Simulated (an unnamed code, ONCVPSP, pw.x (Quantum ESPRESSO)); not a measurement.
# From atom to crystal: ONCV potential for B

```json
{
 "Element": "B",
 "Generator": "ONCVPSP 4.0.1.1 (patched build)",
 "Type": "optimised norm-conserving Vanderbilt (ONCV)",
 "Functional": "PBE",
 "Relativity": "scalar-relativistic",
 "Frozen core": "[He]",
 "Valence charge": "3",
 "Reference configuration": "2s2 2p1",
 "Partial waves": "2s: rc 1.36 bohr, ncon 3, nbas 7, qcut 4.9 1/bohr, 2 projectors, debl 3.4 Ha; 2p: rc 3.86 bohr, ncon 4, nbas 7, qcut 5.3 1/bohr, 2 projectors, debl 1 Ha; d scattering state at 0.36 Ha: rc 4.16 bohr, ncon 5, nbas 9, qcut 2.7 1/bohr, 1 projector",
 "Local potential": "polynomial inside 1.30 bohr (lpopt 1, dvloc0 0 Ha)",
 "Core correction": "Teter function, fcfact 2.5, rcfact 1.1"
}
```

Crystal test: fcc B in pw.x 7.5, no spin, 18³ k-points, Fermi–Dirac smearing 0.01 Ry, cutoffs 80/320 Ry. The reference is all-electron LAPW (unnamed code) with the same functional, mesh and smearing; V0 and B0 come from Birch–Murnaghan fits to the pressures at five volumes. Errors are pseudo minus all-electron; Δ is the rms difference of the E(V) curves that follow from these fits, minima aligned, over ±6 % about the mean V0. Mesh and smearing are coarse, so the numbers serve the comparison and aren't converged zero-temperature values; the lattice is a test structure that the element need not adopt.

```
V (Å³/atom)  P all-electron (GPa)  P pseudo (GPa)
      5.603                 14.83         -319.35
      5.751                  6.76         -303.63
      5.898                 -0.40         -287.54
      6.045                 -6.74         -271.41
      6.193                -12.37         -255.52
```

All-electron: a0 = 2.867 Å (V0 = 5.89 Å³/atom), B0 = 270.8 GPa.

Pseudopotential: converged, but broken (pressure over 100 GPa off). The pressure does not cross zero within the volumes sampled, so no fit is given. The largest radius (4.16 bohr) exceeds half the bond length (1.92 bohr), so the spheres overlap, which is one possible source of error among others. The generator flags a localised state at positive energy (d at 32 eV). The pseudo pressure rises with volume over the whole range, a mechanical instability. A pressure error of this size marks a broken potential; the numbers have no physical meaning.

Question: At the middle volume, how do free energy and pressure move when the wave cutoff is lowered (ecutrho kept at four times it)?

Answer:

| cutoff (Ry) | shift of F (meV/atom) | shift of P (GPa) |
| --- | --- | --- |
| 36 | +4.2 | -0.23 |
| 48 | +1.4 | -0.02 |
| 64 | +0.9 | +0.08 |

The run at the middle volume (195 k-points, 5 iterations) took about 5 s on one core of a shared host (Intel(R) Xeon(R) 6975P-C, 192 threads, 378 GiB, load 15).
